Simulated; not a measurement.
## CuSe: frozen-core PAW against all-electron methods

```
CELL_PARAMETERS angstrom
3.81273 0.00000 0.00000
-1.90637 3.30192 0.00000
0.00000 0.00000 6.60280
ATOMIC_POSITIONS crystal
Cu 0.33333 0.66667 0.00801
Cu 0.66667 0.33333 0.50801
Se 0.33333 0.66667 0.36799
Se 0.66667 0.33333 0.86799
```

Atoms are numbered in the order listed.

The cell was built from the wurtzite type and relaxed in the same program, and has space group P6_3mc; it needn't be a known or the stable phase.

Levels of theory: DFT, PBE, PAW with the program's default frozen-core files, scalar-relativistic; DFT, PBE, all-electron PAW with datasets made for the crystal, scalar-relativistic; DFT, PBE, all-electron LAPW, scalar-relativistic.

For PAW: a Γ-centred 10×10×5 k mesh, Fermi–Dirac smearing of 0.08 eV, cutoff 420 eV, no spin polarisation. The crystal-made all-electron datasets (AE datasets) take a cutoff of 240 eV at this cell. LAPW targets a basis error of 1 meV/atom. The runs share mesh, smearing and spin set-up. Plane-wave (PAW) pressures include the program's estimate of the Pulay term.

Stress and pressure are positive in compression.

In a metal, gradients converge slowly with the k mesh: the values move by tens of per cent from one mesh to another, at times in sign, so only the comparison on one mesh counts.

Levels count from the Fermi level.

```tsv
quantity	PAW	AE datasets	LAPW
pressure (GPa)	0.01	0.03	0.03
highest filled level at A (eV)	-1.302	-1.301	-1.301
lowest empty level at A (eV)	0.752	0.752	0.752
highest filled level at H (eV)	-0.560	-0.559	-0.559
lowest empty level at H (eV)	4.940	4.940	4.940
field gradient Vzz at Cu1 (10²¹ V/m²)	-1.70	-1.72	–
field gradient Vzz at Se3 (10²¹ V/m²)	-6.42	-6.46	–
```

PAW's pressure differs from the LAPW value by -0.02 GPa. Datasets made for the crystal and LAPW share parts of one code, so their agreement isn't an independent check.

Run times: 3 timed runs behind this (inputs of 4 atoms) took 69 s to 3.1 min of wall time each, on one thread of Arm Neoverse V2. Launch command: `dft run input.yaml --threads 1 --pin off --max-ram 3072MiB --backend cpu --events-out ev --progress --plain --runs-dir out`. The hosts were shared, so the times are rough. The program was a development build.
